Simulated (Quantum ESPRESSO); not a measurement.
TiTe:

```
Ti Te
1.0
     3.63109    0.00000    0.00000
     0.00000    3.63109    0.00000
     0.00000    0.00000    3.63109
Ti Te
1 1
Cartesian
  0.0000 0.0000 0.0000
  1.8155 1.8155 1.8155
```

The cell comes from a database or a generator and needn't be the stable form of this composition.

Base run:

| Quantity | Value |
| --- | --- |
| Program | Quantum ESPRESSO 7.5 |
| Functional | PBEsol |
| Potentials or basis | PseudoDojo 0.4.1 SR LDA standard |
| Cutoff | 1143 eV |
| Density cutoff | 4572 eV |
| k mesh | 5 × 5 × 5 |
| Occupations | gaussian, width 0.05 eV |
| Spin | collinear spin, ferromagnetic start |
| Starting moments | [2.0, 0.0] μB |
| Hubbard terms | Ti d U = 6 eV |

Its results: band gap on the k mesh none (metal or under the smearing width); pressure -4.6 GPa; net moment 2.19 μB per cell; site moments Ti +2.07; Te -0.30 μB.

Problem. After a change of settings the same cell gave: band gap on the k mesh none (metal or under the smearing width); pressure -0.2 GPa; net moment 2.19 μB per cell; site moments Ti +2.10; Te -0.34 μB. Which change was it?
A. functional from PBEsol to revPBE
B. functional from PBEsol to PW91
C. functional from PBEsol to LDA
D. functional from PBEsol to PBE

Solution. A.

revPBE binds less tightly than PBEsol, so the same cell stands under more pressure.

Caveats: the potentials were made for another functional, which shifts forces and pressure; the U is typed as a test and isn't derived for this compound.

Time and hardware: 6 timed runs behind this (inputs of 2 atoms) took 11 to 20 s of wall time each (median 13 s), on 2 MPI ranks of Intel Xeon 6975P-C (Granite Rapids). For example: PBEsol+U single point, 11 s; PW91+U single point, 12 s; LDA+U single point, 13 s; revPBE+U single point, 14 s; PBE+U single point, 20 s. The times give a sense of scale, and aren't a controlled comparison. The hosts were shared with other jobs.
